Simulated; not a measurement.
Bi2Se2S built on the tetradymite prototype was relaxed with 3 functionals in a plane-wave code, cell and atoms free, the symmetry of the start kept (meshes: PBE-D3(BJ) 8×8×8, r2SCAN+rVV10 6×6×6, PBE-D4 6×6×6). These are computed values for a spin-unpolarised cell that may be hypothetical; none is a measurement.

The PBE-D3(BJ) result:
```
CELL_PARAMETERS angstrom
2.04754 1.18215 9.36602
-2.04754 1.18215 9.36602
0.00000 -2.36430 9.36602
ATOMIC_POSITIONS crystal
Bi 0.39761 0.39761 0.39761
Bi 0.60239 0.60239 0.60239
Se 0.21224 0.21224 0.21224
Se 0.78776 0.78776 0.78776
S 0.00000 0.00000 0.00000
```

Space group R-3m (No. 166), trigonal; conventional cell a = 4.095 Å, c = 28.098 Å, 27.20 Å³ an atom. Around Bi lie 3 Se at 2.85 Å and 3 S at 2.98 Å; around Se lie 3 Bi at 2.85 Å; around S lie 6 Bi at 2.98 Å.

Question: What lattice does PBE-D4 give?

Answer: a = 4.093 Å, c = 28.055 Å; the volume differs by -0.3 % from PBE-D3(BJ)'s. Around Bi lie 3 Se at 2.85 Å and 3 S at 2.97 Å; around Se lie 3 Bi at 2.85 Å; around S lie 6 Bi at 2.97 Å.

Question: How does the cell change with r2SCAN+rVV10?

Answer: a = 4.095 Å, c = 28.894 Å; the volume differs by +2.8 % from PBE-D3(BJ)'s. Around Bi lie 3 Se at 2.84 Å and 3 S at 2.98 Å; around Se lie 3 Bi at 2.84 Å; around S lie 6 Bi at 2.98 Å.

Wall times with 5 atoms in the input: PBE-D4 relaxation, 11 s; PBE band structure, 11 s; PBE-D3(BJ) relaxation, 45 s; r2SCAN+rVV10 relaxation, 76 s. They ran on 2 threads of AMD EPYC 7R13 (Zen 3). Each time covers all that its run computed. The hosts were shared, and the program was a development build.
